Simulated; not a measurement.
## Trial structures of CaSiI6

CaSiI6 was placed in 8 structures, borrowed from other compounds or built from prototypes, and relaxed with PBEsol and then r2SCAN+rVV10 in a PAW code, symmetry kept. Energies are static, from a final single point; gaps are the least over its mesh and special points. Simulated, non-magnetic, generated structures, which need not be known phases.

```tsv
start	ends in	volume (Å³/atom)	energy, r2SCAN+rVV10 (meV/atom)	gap, r2SCAN+rVV10 (eV)	shaken (PBEsol)
KCrF6 type (No. 148)	R-3	40.25	0	1.05	returns (8 atoms)
TiAlNi6 type (No. 123)	P4/mmm	33.77	696	metal	falls 512 meV
TiCuF6 type (No. 2)	R-3	36.35	26	0.92	returns (8 atoms)
MgZrF6 type (No. 225)	Fm-3m	47.67	251	metal	falls 175 meV
ZrCrF6 type (No. 139)	Fm-3m	47.68	251	metal	falls 175 meV
MgTiF6 type (No. 148)	R-3	36.36	26	0.91	returns (8 atoms)
LaAlH6 type (No. 166)	R-3m	44.62	23	0.31	falls 7 meV
TaNbAl6 type (No. 123)	P4/mmm	34.67	607	metal	falls 512 meV
```
Energies count from the lowest cell; the last column tells what a randomly displaced small cell does when relaxed without symmetry, which tests only the distortions that fit it.

Of the symmetric cells the lowest is the one started from KCrF6 type (No. 148), which ends in R-3 (No. 148), 23 meV an atom below the next (LaAlH6 type (No. 166)). With PBEsol some shaken cells land within 15 meV an atom of the lowest symmetric one. Other structures, not tried here, could lie lower.

The start from TiCuF6 type (No. 2) relaxes into the same structure as MgTiF6 type (No. 148). The start from MgZrF6 type (No. 225) relaxes into the same structure as ZrCrF6 type (No. 139). The cells shaken are PBEsol's, whose volumes can differ from those tabled by ten per cent. The falls are PBEsol's, in meV an atom on the shaken cell's own mesh; a cell that falls isn't a minimum, and its place in the table may change once it distorts.

The cells in order of energy (the first three):
- KCrF6 type (No. 148): R-3, 40.25 Å³ an atom. Ca has 6 I at 3.11 Å; Si has 6 I at 2.70 Å; I has 1 Si at 2.70 Å and 1 Ca at 3.11 Å.
- LaAlH6 type (No. 166): R-3m, 44.62 Å³ an atom. Ca has 6 I at 3.12 Å; Si has 6 I at 2.69 Å; I has 1 Si at 2.69 Å and 1 Ca at 3.12 Å.
- MgTiF6 type (No. 148): R-3, 36.36 Å³ an atom. Ca has 6 I at 3.14 Å; Si has 6 I at 2.69 Å; I has 1 Si at 2.69 Å and 1 Ca at 3.14 Å.

The lowest symmetric cell:
```yaml
crystal:
  lattice:
    - [6.10822, 3.52658, 2.49143]
    - [-6.10822, 3.52658, 2.49143]
    - [0.00000, -7.05316, 2.49143]
  atoms:
    - { symbol: Ca, position: [0.00000, 0.00000, 0.00000] }
    - { symbol: Si, position: [0.50000, 0.50000, 0.50000] }
    - { symbol: I, position: [0.48420, 0.26936, 0.12515] }
    - { symbol: I, position: [0.26936, 0.12515, 0.48420] }
    - { symbol: I, position: [0.87485, 0.51580, 0.73064] }
    - { symbol: I, position: [0.73064, 0.87485, 0.51580] }
    - { symbol: I, position: [0.51580, 0.73064, 0.87485] }
    - { symbol: I, position: [0.12515, 0.48420, 0.26936] }
```

Spin-orbit coupling is left out, which matters wherever the heavy atoms make up the band edges.

For some runs the program warns that the potential is rough where the density is thin, which bears on the empty states there.

Wall times with 8 atoms in the input: r2SCAN+rVV10 single point (8 runs), 21 to 89 s each; r2SCAN+rVV10 relaxation (8 runs), 55 s to 3 min each; PBEsol relaxation (16 runs), 28 s to 12 min each. They ran on 4 threads of Arm Neoverse V1. Launch command: `dft run input.yaml --threads 4 --pin off --max-ram 4608MiB --backend cpu --events-out ev --progress --plain --runs-dir out`. Each time covers all that its run computed. The hosts were shared, and the program was a development build.
